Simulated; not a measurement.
Computed with DFT PBE, scalar-relativistic, plane waves, PAW, and for the lanthanide a 4f-in-core norm-conserving potential. Settings: cutoff 690 eV, Γ-centred meshes spaced at most about 0.3 Å⁻¹, and about 0.25 Å⁻¹ or finer for metals (2π included), Gaussian smearing. No spin polarisation.

All energies are static (0 K, no zero-point motion).

Two forms of HoAuCl4 were relaxed alike.

A.

```
Ho Au Cl
1.0
     6.08321    0.00000    0.00000
    -3.04161    5.26822    0.00000
     0.00000    0.00000    4.40859
Ho Au Cl
1 1 4
Direct
  0.00000 0.00000 0.00000
  0.33333 0.66667 0.00000
  0.66667 0.33333 0.00000
  0.00847 0.50423 0.50000
  0.49577 0.50423 0.50000
  0.49577 0.99153 0.50000
```

B.

```
Ho Au Cl
1.0
     0.00000    4.05244    4.05244
     4.05244    0.00000    4.05244
     4.05244    4.05244    0.00000
Ho Au Cl
1 1 4
Cartesian
  6.0787 6.0787 6.0787
  0.0000 0.0000 0.0000
  3.0382 3.0382 3.0382
  3.0382 5.0667 5.0667
  5.0667 5.0667 3.0382
  5.0667 3.0382 5.0667
```

Task: Which would you expect to be lower, and how large is the difference?

Result: B is lower, by 105 meV/atom. A has space group P-6m2 (No. 187), 23.5 Å³/atom and no gap on its mesh; B has space group F-43m (No. 216), 22.2 Å³/atom and no gap. Counting Cl atoms around Au and Ho (those within 1.25 times the shortest such distance or 1.15 times the sum of covalent radii, 1.27 where that leaves under three; the shortest distance is added where it exceeds 1.18 times the sum of covalent radii), A has Ho 15 from 3.5 Å, Au 6 and B has Ho 12, Au 12 from 3.4 Å. The denser one is the lower, and pressure would at first widen the difference. Both come from invented guesses. The lowest form computed isn't among them: it has space group P4/mmm (No. 123), 37.7 Å³/atom and lies 0.92 eV/atom below the best shown.

Spin–orbit coupling, which can matter for Au, is left out. Cells relaxed within their symmetry can be saddle points. Some candidate types were left out of the draw beforehand, so a known form may be missing.

The lanthanide is trivalent by construction, without f bands, f moments or other valences.
